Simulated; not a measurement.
## Cs2Tl: relaxed-ion elastic tensor

All numbers below come from DFT PBE, scalar-relativistic, plane waves, PAW. Settings: 420 eV plane-wave cutoff, Γ-centred 8×8×8 mesh, Fermi-Dirac smearing of 0.15 eV. No spin polarisation.

Relaxed structure:
```
CELL_PARAMETERS angstrom
0.00000 4.81413 4.81413
4.81413 0.00000 4.81413
4.81413 4.81413 0.00000
ATOMIC_POSITIONS crystal
Cs 0.25000 0.25000 0.25000
Cs 0.75000 0.75000 0.75000
Tl 0.00000 0.00000 0.00000
```

The cell was found from a structure generator's guess, not taken from experiment. In a metal, frequencies and elastic constants depend on the k mesh and the smearing, soft modes and shear constants most. Spin–orbit coupling is left out, which matters for heavy elements.

(1) Give the relaxed-ion elastic constants (GPa, Voigt order xx yy zz yz xz xy, on the Cartesian axes of the cell above).

(2) Is the crystal stable against homogeneous strain?

Answers

(1)
```
7.3 2.0 2.0 0.0 0.0 0.0
2.0 7.3 2.0 0.0 0.0 0.0
2.0 2.0 7.3 0.0 0.0 0.0
0.0 0.0 0.0 0.8 0.0 0.0
0.0 0.0 0.0 0.0 0.8 0.0
0.0 0.0 0.0 0.0 0.0 0.8
```

(2) Too close to call: the least eigenvalue is 0.8 GPa, within what the k mesh leaves open in a metal.

Time and hardware: the PBE elastic-constant run behind this (3 atoms in its input) took 8.3 min of wall time on one thread of Arm Neoverse N1, with a peak memory of 0.82 GiB. Launch command: `dft run input.yaml --threads 1 --pin off --max-ram 2048MiB --backend cpu --events-out ev --progress --plain --runs-dir out`. The host was shared with other jobs. The program was a development build.
